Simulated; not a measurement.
Computed with DFT PBE, scalar-relativistic, plane waves, PAW. Settings: cutoff 420 eV, Γ-centred meshes spaced at most about 0.3 Å⁻¹, and about 0.25 Å⁻¹ or finer for metals (2π included), Gaussian smearing. No spin polarisation.

Each guess is relaxed in cell and atoms at zero pressure, on a coarse mesh first where it starts far from rest and then on a converged one. The steps can't lower the symmetry of the start, but it can rise. Energies are static (0 K, no zero-point motion).

Two unrelaxed guesses for CaSi₂N₂:

A.

```cif
data_structure
_symmetry_space_group_name_H-M 'I4/mmm'
_symmetry_Int_Tables_number 139
_cell_length_a 5.3268
_cell_length_b 5.3268
_cell_length_c 5.2721
_cell_angle_alpha 90.000
_cell_angle_beta 90.000
_cell_angle_gamma 90.000
_cell_volume 149.59
loop_
_atom_site_label
_atom_site_type_symbol
_atom_site_symmetry_multiplicity
_atom_site_Wyckoff_symbol
_atom_site_fract_x
_atom_site_fract_y
_atom_site_fract_z
_atom_site_occupancy
Ca1 Ca 2 b 0.00000 0.00000 0.50000 1
Si1 Si 4 c 0.00000 0.50000 0.00000 1
N1 N 4 d 0.00000 0.50000 0.25000 1
```

B.

```cif
data_structure
_symmetry_space_group_name_H-M 'Cmmm'
_symmetry_Int_Tables_number 65
_cell_length_a 3.6481
_cell_length_b 6.3083
_cell_length_c 8.0092
_cell_angle_alpha 90.000
_cell_angle_beta 90.000
_cell_angle_gamma 90.000
_cell_volume 184.32
loop_
_atom_site_label
_atom_site_type_symbol
_atom_site_symmetry_multiplicity
_atom_site_Wyckoff_symbol
_atom_site_fract_x
_atom_site_fract_y
_atom_site_fract_z
_atom_site_occupancy
Ca1 Ca 2 b 0.50000 0.00000 0.00000 1
Si1 Si 4 j 0.50000 0.87400 0.50000 1
N1 N 4 l 0.50000 0.00000 0.67332 1
```

Question: Which guess leads to the lower structure, and by how much?

Answer: B ends lower, by 0.70 eV/atom. A: I4/mmm at 15.0 Å³/atom → I4/mmm at 23.1 Å³/atom; B: Cmmm at 18.4 Å³/atom → Cmmm at 21.2 Å³/atom. The shortest distance is 1.71 Å (Si–N) in the end of A and 1.76 Å (Si–N) in the end of B. The end of B holds Si–Si nets (shortest 2.38 Å); in the end of A the shortest Si–Si distance is 3.42 Å. End of A. Conventional cell: a = 5.810 Å, c = 6.838 Å. Around Ca lie 4 Si at 2.90 Å and 8 N at 3.37 Å; Si is surrounded by 2 N at 1.71 Å and 2 Ca at 2.90 Å; around N lie 2 Si at 1.71 Å and 4 Ca at 3.37 Å. End of B. Conventional cell: a = 3.877 Å, b = 7.764 Å, c = 7.058 Å. Ca has 2 N at 2.23 Å; Si is surrounded by 2 N at 1.76 Å and 3 Si at 2.38–2.45 Å; N has 2 Si at 1.76 Å and 1 Ca at 2.23 Å.

Ends held by symmetry can be saddle points. A magnetic state wasn't ruled out in cells without spin, among them Cmmm, I4/mmm.
